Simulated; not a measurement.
## SiTe2 monolayer (2H): modes against uniaxial strain along a, the zigzag direction, with the width clamped

Wanted: the shifts of the zone-centre modes of SiTe2 monolayer (2H) with strain.

Program: an electronic-structure code. Level of theory: DFT PBE, scalar-relativistic, plane waves, PAW; PAW set soft_1. Results are calculated unless marked as measured.

Most raw output is cut from this account.

### 1. Starting point

The cell holds 3 atoms: 1 Si and 2 Te. Cell: a = 3.680 Å, b = 3.680 Å, c = 31.000 Å, α = 90.0°, β = 90.0°, γ = 120.0°. Vacuum lies along c. The height across the vacuum is the one that the program set for its solve, not the one typed.

### 2. Relaxation

The cell and atoms are relaxed, since residual forces and stress would shift the frequencies. The program lengthens the typed cell of 20.0 Å along the normal to 31.0 Å, as its cut-off of the electrostatics needs, and moves no atom.

Contents of input.yaml:

```yaml
crystal:
  lattice:
    - [3.68, 0.0, 0.0]
    - [-1.84, 3.18697, 0.0]
    - [0.0, 0.0, 20.0]
  atoms:
    - { symbol: Si, position: [0.333333, 0.666667, 0.5] }
    - { symbol: Te, position: [0.666667, 0.333333, 0.59] }
    - { symbol: Te, position: [0.666667, 0.333333, 0.41] }
  periodic: [true, true, false]
kpoints:
  mp_grid: { grid: [15, 15, 1] }
hamiltonian:
  xc: pbe
  pseudopotentials: { kind: paw, paw: { folder: soft_1 } }
scf:
  occupations: { method: gaussian, width: 0.1 }
output:
  forces: true
  stress: true
  eigenvalues: true
  write_density: true
  write_potential: true
  elf: true
  volumetric_format: npy
relax:
  adjacent_minimum: "off"
  f_tol: 0.005
  max_steps: 80
  cell: { stress_2d_tol: 0.02 }
```

Started as:

```sh
$ dft run input.yaml --threads 4 --pin off --max-ram 16384MiB --backend cpu --events-out ev --progress --plain --runs-dir out
```

Elapsed: 37 s, on 4 threads of Arm Neoverse V2, shared host; peak memory 0.7 GiB; 2.4 min of CPU time.

The steps of the relaxation:

| step | energy less that of the first step (eV) | largest force component (eV/Å) | volume (Å³) |
| --- | --- | --- | --- |
| 1 | 0.0000 | 0.3891 | 363.57 |
| 2 | -0.0485 | 0.2732 | 347.46 |
| 3 | -0.0645 | 0.0947 | 345.70 |
| 4 | -0.0664 | 0.0038 | 345.16 |
| 5 | -0.0664 | 0.0013 | 345.03 |
| 6 | -0.0664 | 0.0006 | 344.74 |
| 7* | -0.0658 | 0.0005 | 344.74 |

Relaxation steps marked * repeat the geometry before them on a plane-wave basis chosen anew for their cell, so energy and pressure can jump there.

Forces are held to the 12 operations that the run works with; a distortion that breaks them can't arise in this run.

| cell as run | before | after | change |
| --- | --- | --- | --- |
| a (Å) | 3.680 | 3.583 | -2.6 % |
| b (Å) | 3.680 | 3.583 | -2.6 % |

The atoms that moved most (Å, along periodic axes as changes of fractional coordinates times the final cell, across vacuum about the mean position):

| atom | dx | dy | dz | length |
| --- | --- | --- | --- | --- |
| Te2 | 0.000 | 0.000 | 0.098 | 0.098 |
| Te3 | 0.000 | 0.000 | -0.098 | 0.098 |

Final coordinates:

```
Si Te
1.0
     3.58344    0.00000    0.00000
    -1.79172    3.10335    0.00000
     0.00000    0.00000   31.00000
Si Te
1 2
Direct
  0.33333 0.66667 0.32258
  0.66667 0.33333 0.38380
  0.66667 0.33333 0.26136
```

This step gave:

* gap on the k-mesh: 0 eV
* area per atom: 3.707 Å²

ELF in the ac plane at fractional y = 0.333, with atoms of Te within 0.2 Å of it. It is the smooth field of the valence electrons, not physical close to the nuclei.

Values, 24 rows by 14 columns, each cell a mean:
```
0.00 0.00 0.00 0.00 0.00 0.00 0.00 0.00 0.00 0.00 0.00 0.00 0.00 0.00
0.00 0.00 0.00 0.00 0.00 0.00 0.00 0.00 0.00 0.00 0.00 0.00 0.00 0.00
0.00 0.00 0.00 0.00 0.00 0.00 0.00 0.00 0.00 0.00 0.00 0.00 0.00 0.00
0.00 0.00 0.00 0.00 0.00 0.00 0.00 0.00 0.00 0.00 0.00 0.00 0.00 0.00
0.00 0.00 0.00 0.00 0.00 0.00 0.00 0.00 0.00 0.00 0.00 0.00 0.00 0.00
0.00 0.00 0.00 0.00 0.00 0.00 0.00 0.00 0.00 0.00 0.00 0.00 0.00 0.00
0.00 0.00 0.00 0.00 0.00 0.00 0.00 0.00 0.00 0.00 0.00 0.00 0.00 0.00
0.00 0.00 0.00 0.00 0.00 0.00 0.00 0.00 0.00 0.00 0.00 0.00 0.00 0.00
0.00 0.00 0.00 0.00 0.00 0.00 0.00 0.00 0.00 0.00 0.00 0.00 0.00 0.00
0.00 0.00 0.00 0.00 0.00 0.00 0.00 0.00 0.00 0.00 0.00 0.00 0.00 0.00
0.00 0.00 0.00 0.00 0.00 0.00 0.00 0.00 0.00 0.00 0.00 0.00 0.00 0.00
0.00 0.00 0.00 0.00 0.00 0.00 0.00 0.00 0.00 0.00 0.00 0.00 0.00 0.00
0.01 0.01 0.00 0.00 0.01 0.02 0.04 0.08 0.10 0.11 0.10 0.08 0.06 0.03
0.29 0.13 0.06 0.09 0.22 0.41 0.55 0.64 0.67 0.68 0.67 0.65 0.60 0.49
0.56 0.37 0.21 0.27 0.50 0.58 0.51 0.33 0.20 0.16 0.17 0.27 0.44 0.55
0.53 0.46 0.41 0.43 0.50 0.54 0.50 0.42 0.35 0.32 0.33 0.39 0.47 0.53
0.53 0.55 0.54 0.54 0.54 0.50 0.43 0.34 0.30 0.28 0.29 0.32 0.39 0.47
0.54 0.38 0.23 0.29 0.49 0.54 0.47 0.29 0.15 0.11 0.12 0.23 0.39 0.51
0.46 0.24 0.12 0.17 0.38 0.57 0.65 0.65 0.62 0.59 0.60 0.64 0.66 0.63
0.05 0.02 0.01 0.01 0.04 0.09 0.16 0.24 0.29 0.31 0.30 0.26 0.20 0.13
0.00 0.00 0.00 0.00 0.00 0.00 0.00 0.00 0.01 0.01 0.01 0.00 0.00 0.00
0.00 0.00 0.00 0.00 0.00 0.00 0.00 0.00 0.00 0.00 0.00 0.00 0.00 0.00
0.00 0.00 0.00 0.00 0.00 0.00 0.00 0.00 0.00 0.00 0.00 0.00 0.00 0.00
0.00 0.00 0.00 0.00 0.00 0.00 0.00 0.00 0.00 0.00 0.00 0.00 0.00 0.00
```
Columns run along a (3.6 Å), rows up along c (31.0 Å). Atoms in or near the plane, at fractional coordinates: Te at (0.67, 0.38), Te at (0.67, 0.26).

Electrostatic potential energy in the ac plane at fractional y = 0.333, with atoms of Te within 0.2 Å of it. With pseudopotentials it is smooth inside the atoms' cores, unlike the true potential.

Ten even steps from '_' (-28 eV) to '@' (0 eV), each cell a mean:
```
@@@@@@@@@@@@@@@@@@@@@@@@@@@@
@@@@@@@@@@@@@@@@@@@@@@@@@@@@
@@@@@@@@@@@@@@@@@@@@@@@@@@@@
@@@@@@@@@@@@@@@@@@@@@@@@@@@@
@@@@@@@@@@@@@@@@@@@@@@@@@@@@
@@@@@@@@@@@@@@@@@@@@@@@@@@@@
@@@@@@@@@@@@@@@@@@@@@@@@@@@@
@@@@@@@@@@@@@@@@@@@@@@@@@@@@
@@@@@@@@@@@@@@@@@@@@@@@@@@@@
@@@@@@@@@@@@@@@@@@@@@@@@@@@@
@@@@@@@@@@@@@@@@@@@@@@@@@@@@
@@@@@@@@@@@@@@@@@@@@@@@@@@@@
@@@@@@@@@@@@@@@@@@@@@@@@@@@@
@@@@@@@@@@@@@@%%%%####%%%%@@
##%%@@@@%%++..__==**++::__--
%%%%%%%%%%##**==--==--==++##
##########%%%%####**####%%%%
##%%%%%%##++..__==**++..__--
@@@@@@@@@@%%##++======++**##
@@@@@@@@@@@@@@@@@@@@@@@@@@@@
@@@@@@@@@@@@@@@@@@@@@@@@@@@@
@@@@@@@@@@@@@@@@@@@@@@@@@@@@
@@@@@@@@@@@@@@@@@@@@@@@@@@@@
@@@@@@@@@@@@@@@@@@@@@@@@@@@@
```
Columns run along a (3.6 Å; values clipped at the 3rd and 97th percentile), rows up along c (31.0 Å). Atoms in or near the plane, at fractional coordinates: Te at (0.67, 0.38), Te at (0.67, 0.26).

Valence density in the ac plane at fractional y = 0.333, with atoms of Te within 0.2 Å of it. It is the smooth field of the valence electrons, not physical close to the nuclei.

Values in e/Å³, 24 rows by 14 columns, each cell a mean:
```
 0  0  0  0  0  0  0  0  0  0  0  0  0  0
 0  0  0  0  0  0  0  0  0  0  0  0  0  0
 0  0  0  0  0  0  0  0  0  0  0  0  0  0
 0  0  0  0  0  0  0  0  0  0  0  0  0  0
 0  0  0  0  0  0  0  0  0  0  0  0  0  0
 0  0  0  0  0  0  0  0  0  0  0  0  0  0
 0  0  0  0  0  0  0  0  0  0  0  0  0  0
 0  0  0  0  0  0  0  0  0  0  0  0  0  0
 0  0  0  0  0  0  0  0  0  0  0  0  0  0
 0  0  0  0  0  0  0  0  0  0  0  0  0  0
 0  0  0  0  0  0  0  0  0  0  0  0  0  0
 0  0  0  0  0  0  0  0  0  0  0  0  0  0
 0  0  0  0  0  0  0  0  0  0  0  0  0  0
 0  0  0  0  0  0  0  0  0  0  0  0  0  0
 0  0  0  0  0  0  1  3  7 10  9  4  1  1
 0  0  0  0  0  0  0  1  1  2  2  1  0  0
 0  0  0  0  0  0  0  0  0  0  0  0  0  0
 0  0  0  0  0  0  1  3  7 11  9  4  2  1
 0  0  0  0  0  0  0  1  1  1  1  1  0  0
 0  0  0  0  0  0  0  0  0  0  0  0  0  0
 0  0  0  0  0  0  0  0  0  0  0  0  0  0
 0  0  0  0  0  0  0  0  0  0  0  0  0  0
 0  0  0  0  0  0  0  0  0  0  0  0  0  0
 0  0  0  0  0  0  0  0  0  0  0  0  0  0
```
Columns run along a (3.6 Å), rows up along c (31.0 Å). Atoms in or near the plane, at fractional coordinates: Te at (0.67, 0.38), Te at (0.67, 0.26).

### 3. Tight relaxation

Phonons need small forces and stress, so the relaxation is finished with tight tolerances on 15×15×1 k points.

Contents of input.yaml:

```yaml
crystal:
  lattice:
    - [3.5834432558, 0.0, 0.0]
    - [-1.7917216279, 3.1033528925, 0.0]
    - [0.0, 0.0, 31.0]
  atoms:
    - { symbol: Si, position: [0.3333333333, 0.6666666667, 0.3225806452] }
    - { symbol: Te, position: [0.6666666667, 0.3333333333, 0.3838028986] }
    - { symbol: Te, position: [0.6666666667, 0.3333333333, 0.2613583917] }
  periodic: [true, true, false]
kpoints:
  mp_grid: { grid: [15, 15, 1] }
hamiltonian:
  xc: pbe
  pseudopotentials: { kind: paw, paw: { folder: soft_1 } }
scf:
  occupations: { method: methfessel_paxton, width: 0.2 }
output:
  forces: true
  stress: true
  eigenvalues: true
relax:
  adjacent_minimum: "off"
  f_tol: 0.001
  max_steps: 60
  cell: { stress_2d_tol: 0.002 }
```

Wall time 28 s (4 threads); peak memory 0.68 GiB.

Step by step:

| step | energy less that of the first step (eV) | largest force component (eV/Å) | volume (Å³) |
| --- | --- | --- | --- |
| 1 | 0.0000 | 0.0212 | 344.74 |
| 2 | -0.0002 | 0.0167 | 343.72 |
| 3 | -0.0002 | 0.0021 | 343.79 |
| 4 | -0.0002 | 0.0005 | 343.68 |
| 5 | -0.0002 | 0.0000 | 343.70 |
| 6* | -0.0002 | 0.0000 | 343.70 |

Relaxation steps marked * repeat the geometry before them on a plane-wave basis chosen anew for their cell, so energy and pressure can jump there.

The run keeps the 12 symmetry operations that it works with, so distortions that break them were not tested.

| cell as run | before | after | change |
| --- | --- | --- | --- |
| a (Å) | 3.583 | 3.578 | -0.2 % |
| b (Å) | 3.583 | 3.578 | -0.2 % |

Final coordinates:

```xyz
3
Lattice="3.5780 0.0000 0.0000 -1.7890 3.0987 0.0000 0.0000 0.0000 31.0000" Properties=species:S:1:pos:R:3
Si    0.0000    2.0658   10.0000
Te    1.7890    1.0329   11.9036
Te    1.7890    1.0329    8.0964
```

This step gave:

* area per atom: 3.696 Å²

The largest force component left is 0.021 meV/Å, within the tolerances set.

### 4. Zone-centre response at rest

Phonons follow from the second derivative of the energy, found here by linear response.

The modes at rest are the reference of the series.

input.yaml, the sections that differ from step 3:

```yaml
crystal:
  lattice:
    - [3.57804124, 0.0, 0.0]
    - [-1.78902062, 3.0986746096, 0.0]
    - [0.0, 0.0, 31.0]
  atoms:
    - { symbol: Si, position: [0.3333333333, 0.6666666667, 0.3225806452] }
    - { symbol: Te, position: [0.6666666667, 0.3333333333, 0.3839858092] }
    - { symbol: Te, position: [0.6666666667, 0.3333333333, 0.2611754812] }
  periodic: [true, true, false]
output:
  eigenvalues: true
phonons:
  method: dfpt
# kpoints, hamiltonian, scf: as in step 3
# relax: removed
```

It took 70 s on 4 threads; peak memory 1.8 GiB; 4.5 min of CPU time.

Numbers from this step:

| Quantity | Value |
| --- | --- |
| sum-rule residual before enforcement | 3.57e-5 eV/Å² |
| point group | -6m2 |
| highest optical mode at the zone centre (no LO-TO term) | 154.0 cm⁻¹ |
| lowest optical zone-centre mode | 51.91 cm⁻¹ |

Patterns of degenerate modes are one choice out of their space. Modes at Γ, with each element's share of the kinetic energy:

| mode | frequency (cm⁻¹) | symmetry | Si % | Te % |
| --- | --- | --- | --- | --- |
| 1 | 0.0 | acoustic | 10 | 90 |
| 2 | 0.0 | acoustic | 10 | 90 |
| 3 | 0.0 | acoustic | 10 | 90 |
| 4 | 51.9 | E'' | 0 | 100 |
| 5 | 51.9 | E'' | 0 | 100 |
| 6 | 110.3 | A1' | 0 | 100 |
| 7 | 147.2 | E' | 90 | 10 |
| 8 | 147.2 | E' | 90 | 10 |
| 9 | 154.0 | A2'' | 90 | 10 |

Displacements in mode 4 (51.9 cm⁻¹), the largest set to 1:
```
Si1  0.00  0.00  0.00
Te2 -0.16  1.00  0.00
Te3  0.16 -1.00  0.00
```

Displacements in mode 9 (154.0 cm⁻¹), the largest set to 1:
```
Si1  0.00  0.00  1.00
Te2  0.00  0.00 -0.11
Te3  0.00  0.00 -0.11
```

Before it was imposed, the acoustic sum rule was missed by 3.6e-5 eV/Å². Small misses are needed for a sound result but don't prove that mesh and cutoff are converged. The lowest optical mode is real, 51.9 cm⁻¹.

### 5. Relaxation of a member: uniaxial strain of +5 % along a, the zigzag direction, with the width clamped

The cell takes a uniaxial strain of +5 % along a, the zigzag direction, with the width clamped. The cell is held, and the atoms relax in it.

input.yaml, the sections that differ from step 4:

```yaml
crystal:
  lattice:
    - [3.756943302, 0.0, 0.0]
    - [-1.878471651, 3.0986746096, 0.0]
    - [0.0, 0.0, 31.0]
  atoms:
    - { symbol: Si, position: [0.3301270734, 0.6602541468, 0.3225806452] }
    - { symbol: Te, position: [0.6682697966, 0.3365395933, 0.3833212737] }
    - { symbol: Te, position: [0.6682697966, 0.3365395933, 0.2618400167] }
  periodic: [true, true, false]
output:
  forces: true
  stress: true
  eigenvalues: true
relax:
  adjacent_minimum: "off"
  f_tol: 0.001
  max_steps: 60
# kpoints, hamiltonian, scf: as in step 4
# phonons: removed
```

It took 59 s on 4 threads; peak memory 0.9 GiB.

The steps of the relaxation:

| step | energy less that of the first step (eV) | largest force component (eV/Å) |
| --- | --- | --- |
| 1 | 0.0000 | 0.0346 |
| 2 | -0.0001 | 0.0232 |
| 3 | -0.0002 | 0.0041 |
| 4 | -0.0002 | 0.0029 |
| 5 | -0.0002 | 0.0001 |

The run keeps the 4 symmetry operations that it works with, so distortions that break them were not tested.

The relaxed structure:

```xyz
3
Lattice="3.7569 0.0000 0.0000 -1.8785 3.0987 0.0000 0.0000 0.0000 31.0000" Properties=species:S:1:pos:R:3
Si    0.0000    2.0433   10.0000
Te    1.8785    1.0441   11.8770
Te    1.8785    1.0441    8.1230
```

This step gave:

```
area per atom : 3.881 Å²
```

The largest force component left is 0.091 meV/Å.

### 6. Zone-centre modes of the member: uniaxial strain of +5 % along a, the zigzag direction, with the width clamped

The zone-centre modes follow for uniaxial strain of +5 % along a, the zigzag direction, with the width clamped.

input.yaml, the sections that differ from step 5:

```yaml
crystal:
  lattice:
    - [3.756943302, 0.0, 0.0]
    - [-1.878471651, 3.0986746096, 0.0]
    - [0.0, 0.0, 31.0]
  atoms:
    - { symbol: Si, position: [0.3297104574, 0.6594209148, 0.3225806452] }
    - { symbol: Te, position: [0.6684781047, 0.3369562093, 0.3831298234] }
    - { symbol: Te, position: [0.6684781047, 0.3369562093, 0.262031467] }
  periodic: [true, true, false]
output:
  eigenvalues: true
phonons:
  method: dfpt
# kpoints, hamiltonian, scf: as in step 5
# relax: removed
```

It took 2.1 min on 4 threads; peak memory 1.9 GiB; 8 min of CPU time.

This step gave:

```yaml
sum_rule_residual_before_enforcement: 2.13e-5 eV/Å²
point_group: mm2
highest_optical_mode_at_the_zone_centre_no_lo_to_term: 154.3 cm⁻¹
lowest_optical_zone_centre_mode: 39.46 cm⁻¹
```

Patterns of degenerate modes are one choice out of their space. The modes at Γ (shares of kinetic energy by element, %):

| mode | frequency (cm⁻¹) | symmetry | Si % | Te % |
| --- | --- | --- | --- | --- |
| 1 | 0.0 | acoustic | 10 | 90 |
| 2 | 0.0 | acoustic | 10 | 90 |
| 3 | 0.0 | acoustic | 10 | 90 |
| 4 | 39.5 | B1 | 0 | 100 |
| 5 | 39.8 | A2 | 0 | 100 |
| 6 | 112.8 | A1 | 0 | 100 |
| 7 | 113.0 | B1 | 90 | 10 |
| 8 | 152.8 | B2 | 90 | 10 |
| 9 | 154.3 | A1 | 90 | 10 |

The lowest optical mode is real, 39.5 cm⁻¹, and the highest lies at 154.3 cm⁻¹.

(Continued in part 2 of 2.)

[Logs are printed without paths, hosts, clocks, repeated set-up lines and the standing remarks that a program may print on its own settings, such as how far it seeks lower states.]

[Hosts, paths, dates, database ids (printed as entryN), source tags and the programs' standing remarks are cut or masked in the printed files.]
